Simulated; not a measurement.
System: Gd₂O₃, 5 atoms in the cell.

```yaml
crystal:
  lattice:
    - [3.74000, 0.00000, 0.00000]
    - [-1.87000, 3.23894, 0.00000]
    - [0.00000, 0.00000, 5.88000]
  atoms:
    - { symbol: Gd, position: [0.33333, 0.66667, 0.25000] }
    - { symbol: Gd, position: [0.66667, 0.33333, 0.75000] }
    - { symbol: O, position: [0.00000, 0.00000, 0.00000] }
    - { symbol: O, position: [0.33333, 0.66667, 0.64500] }
    - { symbol: O, position: [0.66667, 0.33333, 0.35500] }
```
Lattice in Å, positions in fractions of it.

Method: development build, PBE, plane waves, PAW datasets (generated hard set).

Cutoff 700 eV; k-mesh 5×5×3 Γ-centred; fixed occupations; starting moments Gd1 7, Gd2 -7 μB; no spin–orbit coupling.

How large is the gap on this mesh, is it direct, and where do the band edges lie (fractions of the reciprocal vectors of this cell)?

3.34 eV, indirect from (0.000, 0.000, 0.000) to (0.200, 0.200, 0.000); the smallest direct gap is 3.39 eV.

List the levels near the gap for spin up at (0.000, 0.000, 0.000), (0.000, 0.000, 0.333), (0.000, 0.200, 0.000), (0.000, 0.400, 0.333), (0.000, 0.400, -0.333), (0.200, 0.200, 0.000), in eV from the top of the valence band (v1 is the highest filled band, c1 the lowest empty one).


```csv
k,v4,v3,v2,v1,c1,c2,c3
"(0.000, 0.000, 0.000)",-1.30,-0.32,-0.32,0.00,3.39,3.49,3.49
"(0.000, 0.000, 0.333)",-1.15,-0.52,-0.30,-0.30,3.39,3.45,3.45
"(0.000, 0.200, 0.000)",-1.02,-0.90,-0.46,-0.19,3.35,3.46,3.51
"(0.000, 0.400, 0.333)",-1.23,-0.65,-0.63,-0.34,3.36,3.45,3.47
"(0.000, 0.400, -0.333)",-0.91,-0.75,-0.41,-0.22,3.34,3.44,3.46
"(0.200, 0.200, 0.000)",-1.14,-1.07,-0.53,-0.35,3.34,3.44,3.48
```

List the levels near the gap for spin down at (0.000, 0.000, 0.000), (0.000, 0.000, 0.333), (0.000, 0.200, 0.000), (0.000, 0.400, 0.333), (0.000, 0.400, -0.333), (0.200, 0.200, 0.000), in eV from the top of the valence band (v1 is the highest filled band, c1 the lowest empty one).


| k | v4 | v3 | v2 | v1 | c1 | c2 | c3 |
| --- | --- | --- | --- | --- | --- | --- | --- |
| (0.000, 0.000, 0.000) | -1.30 | -0.32 | -0.32 | 0.00 | 3.39 | 3.49 | 3.49 |
| (0.000, 0.000, 0.333) | -1.15 | -0.52 | -0.30 | -0.30 | 3.39 | 3.45 | 3.45 |
| (0.000, 0.200, 0.000) | -1.02 | -0.90 | -0.46 | -0.19 | 3.35 | 3.46 | 3.51 |
| (0.000, 0.400, 0.333) | -1.23 | -0.65 | -0.63 | -0.34 | 3.36 | 3.45 | 3.47 |
| (0.000, 0.400, -0.333) | -0.91 | -0.75 | -0.41 | -0.22 | 3.34 | 3.44 | 3.46 |
| (0.200, 0.200, 0.000) | -1.14 | -1.07 | -0.53 | -0.35 | 3.34 | 3.44 | 3.48 |

A gap read on the mesh is an upper bound of this method's gap, since the mesh can miss a band edge. The cell is a model and need not be the structure known for this compound. Spin–orbit coupling is left out; with heavy elements it can shift the gap and split levels by tenths of an eV. With an open f shell the self-consistent state may not be the lowest one. Semilocal functionals give gaps that mostly lie well below measured ones.
